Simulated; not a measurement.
# 5 guesses for B and where they end

Method: DFT PBE, scalar-relativistic, plane waves, PAW. All cells share a 420 eV cutoff and Γ-centred k meshes spaced at most about 0.3 Å⁻¹ (about 0.25 or finer for metals, 2π included). No spin polarisation in the final relaxations.

Each guess was relaxed in cell and atoms at zero pressure, within the symmetry of its start. Temperature and zero-point effects are left out. Coordination counts all near atoms (those within 1.25 times the shortest such distance or 1.15 times the sum of covalent radii; a plus sign parts nearer from farther groups; a slash parts the counts of unlike sites).

| guess | made from | start group | V start (Å³/atom) | end group | V end (Å³/atom) | coordination at the end | gap on mesh (eV) | E over the lowest end (meV/atom) |
| --- | --- | --- | --- | --- | --- | --- | --- | --- |
| 1 | one element on all sites of the Tb type | P6_3/mmc | 7.7 | P6_3/mmc | 11.2 | B 6 | 0 | 295 |
| 2 | random cell | Fm-3m | 7.2 | Fm-3m | 6.5 | B 8/4+6 | 0 | 342 |
| 3 | one element on all sites of the PtO2 type | P6_3mc | 7.7 | P6_3/mmc | 6.9 | B 6/4+3 | 0 | 0 |
| 4 | random cell | Fmmm | 8.4 | ? | ? | ? | ? | ? |
| 5 | random cell | P4/mmm | 5.0 | P4/mmm | 8.7 | B 2 | 0 | 642 |

Guess 4 as it starts:

```yaml
crystal:
  lattice:
    - [0.00000, 2.15605, 3.06023]
    - [1.90443, 0.00000, 3.06023]
    - [1.90443, 2.15605, 0.00000]
  atoms:
    - { symbol: B, position: [0.31655, 0.31655, 0.68345] }
    - { symbol: B, position: [0.68345, 0.68345, 0.31655] }
    - { symbol: B, position: [0.00000, 0.00000, 0.00000] }
```

Q: Fill in the missing row: what does this guess relax into, and where does it rank?

A: It ends in space group I4/mmm (No. 139), with a = 2.926 Å, c = 1.621 Å, 6.9 Å³/atom and no gap. It lies 0.40 eV/atom over the lowest end, above guess 2 and below guess 5. Counting all near atoms, this end has B 2 and the lowest (guess 3) has B 6/4+3.

```cif
data_structure
_symmetry_space_group_name_H-M 'I4/mmm'
_symmetry_Int_Tables_number 139
_cell_length_a 2.9261
_cell_length_b 2.9261
_cell_length_c 1.6212
_cell_angle_alpha 90.000
_cell_angle_beta 90.000
_cell_angle_gamma 90.000
_cell_volume 13.88
loop_
_atom_site_label
_atom_site_type_symbol
_atom_site_symmetry_multiplicity
_atom_site_Wyckoff_symbol
_atom_site_fract_x
_atom_site_fract_y
_atom_site_fract_z
_atom_site_occupancy
B1 B 2 a 0.00000 0.00000 0.00000 1
```

No dispersion correction is applied, so the spacing and binding between layers, chains or molecules are poorly described (P6_3/mmc at 11.2 Å³/atom, I4/mmm, P4/mmm), and this can change margins and order among such cells. Cells relaxed within their symmetry can be saddle points. The part of the Crystallography Open Database at hand lists B in space groups No. 58, 134, 166; no cell shown has one of them. Some structure types and database cells were kept out of the candidates from the start, so a known form may be missing.

Timing: 5 of the runs behind this (PBE cell relaxation) took 12 s to 8.5 min of wall time each (median 29 s), on one thread of Arm Neoverse V1 or Arm Neoverse V2. Launch command: `dft run input.yaml --threads 1 --pin off --max-ram 2560MiB --backend cpu --events-out ev --progress --plain --runs-dir out`. The hosts were shared, so the times are rough. The program was a development build.
